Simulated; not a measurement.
## Polymorphs of Sc3BP4

Method: DFT PBE, scalar-relativistic, plane waves, PAW. All cells share a 420 eV cutoff and Γ-centred k meshes spaced at most about 0.3 Å⁻¹ (about 0.25 or finer for metals, 2π included). No spin polarisation.

Energies over the elements count from the elements' standard structures at the same level, with no fitted energy shifts. The references include black phosphorus.

All energies are static (0 K, no zero-point motion). Larger cells and other orderings weren't all tried, so the list isn't exhaustive. The k mesh leaves some 4 meV/atom of noise in the energy of each metallic cell. The reference form of P is held partly by dispersion forces, which this level lacks.

Invented guesses were relaxed alike, and ends that match in structure were merged. ΔE counts from the first row. Coordination counts P atoms around B and Sc (those within 1.25 times the shortest such distance or 1.15 times the sum of covalent radii, 1.27 where that leaves under three; a plus sign parts nearer from farther groups; a slash parts the counts of unlike sites). The ends were matched against large subsets of the Crystallography Open Database and the Materials Project, so a missing match doesn't prove that a structure is unreported.

| # | reached from | type and space group | atoms | Å³/atom | coordination | ΔE (meV/atom) | gap on mesh (eV) | in databases |
| --- | --- | --- | --- | --- | --- | --- | --- | --- |
| 1 | Al3GePd4 type (R3), changed on relaxing | R3m (No. 160) | 8 | 18.7 | Sc 6, B 3 | 0 | 0.00 | no match |
| 2 | a cell proposed by chemical analogy | P-42_1c (No. 114) | 16 | 16.9 | Sc 6/8, B 4 | 129 | 0.00 | no match |
| 3 | NaCu3O4 type (P1) | P1 (No. 1) | 8 | 18.1 | Sc 6, B 3 | 141 | 0.00 | no match |
| 4 | random cell | Fmm2 (No. 42) | 8 | 19.1 | Sc 6, B 2 | 144 | 0.00 | no match |
| 5 | random cell | I-43m (No. 217) | 8 | 16.5 | Sc 4+4, B 4 | 202 | 0.00 | no match |

The lowest: Space group R3m (No. 160), trigonal, a = 7.553 Å, c = 9.083 Å. Around Sc lie 6 P at 2.64–2.68 Å and 1 B at 2.88 Å; B has 3 P at 1.91 Å and 3 Sc at 2.88 Å; around P on a site of symmetry 3m lie 6 Sc at 2.64–2.67 Å; around P on a site of symmetry m lie 1 B at 1.91 Å and 4 Sc at 2.68 Å. Its energy over the elements is −1.00 eV/atom. A negative formation energy is needed for stability but isn't enough: competing phases decide. An observed structure of this formula, if there is one, may be missing.

```cif
data_structure
_symmetry_space_group_name_H-M 'R3m:H'
_symmetry_Int_Tables_number 160
_cell_length_a 7.5534
_cell_length_b 7.5534
_cell_length_c 9.0831
_cell_angle_alpha 90.000
_cell_angle_beta 90.000
_cell_angle_gamma 120.000
_cell_volume 448.80
loop_
_atom_site_label
_atom_site_type_symbol
_atom_site_symmetry_multiplicity
_atom_site_Wyckoff_symbol
_atom_site_fract_x
_atom_site_fract_y
_atom_site_fract_z
_atom_site_occupancy
Sc1 Sc 9 b 0.16889 0.33778 0.59048 1
B1 B 3 a 0.00000 0.00000 0.13506 1
P1 P 3 a 0.00000 0.00000 0.74904 1
P2 P 9 b 0.81212 0.62424 0.44800 1
```

The second: Space group P-42_1c (No. 114), tetragonal, a = 6.331 Å, c = 6.741 Å. Sc on a site of symmetry 2 is surrounded by 6 P at 2.61–2.71 Å, 2 B at 3.22 Å and 4 Sc at 3.22–3.37 Å; Sc on a site of symmetry -4 is surrounded by 4 P at 2.79 Å, 4 P at 3.04 Å, 4 Sc at 3.22 Å and 2 B at 3.37 Å; B is surrounded by 4 P at 2.03 Å and 6 Sc at 3.22–3.37 Å; P is surrounded by 1 B at 2.03 Å, 4 Sc at 2.61–2.79 Å and 1 Sc at 3.04 Å. Counting P atoms around B and Sc, the first has Sc 6, B 3 and the second has Sc 6/8, B 4. Cells relaxed within their symmetry can be saddle points.

```cif
data_structure
_symmetry_space_group_name_H-M 'P-42_1c'
_symmetry_Int_Tables_number 114
_cell_length_a 6.3307
_cell_length_b 6.3307
_cell_length_c 6.7413
_cell_angle_alpha 90.000
_cell_angle_beta 90.000
_cell_angle_gamma 90.000
_cell_volume 270.18
loop_
_atom_site_label
_atom_site_type_symbol
_atom_site_symmetry_multiplicity
_atom_site_Wyckoff_symbol
_atom_site_fract_x
_atom_site_fract_y
_atom_site_fract_z
_atom_site_occupancy
Sc1 Sc 4 d 0.50000 0.00000 0.09107 1
Sc2 Sc 2 a 0.50000 0.50000 0.50000 1
B1 B 2 b 0.50000 0.50000 0.00000 1
P1 P 8 e 0.34198 0.71389 0.83083 1
```

Some structure types and database cells were kept out of the candidates from the start, so a known form may be missing.
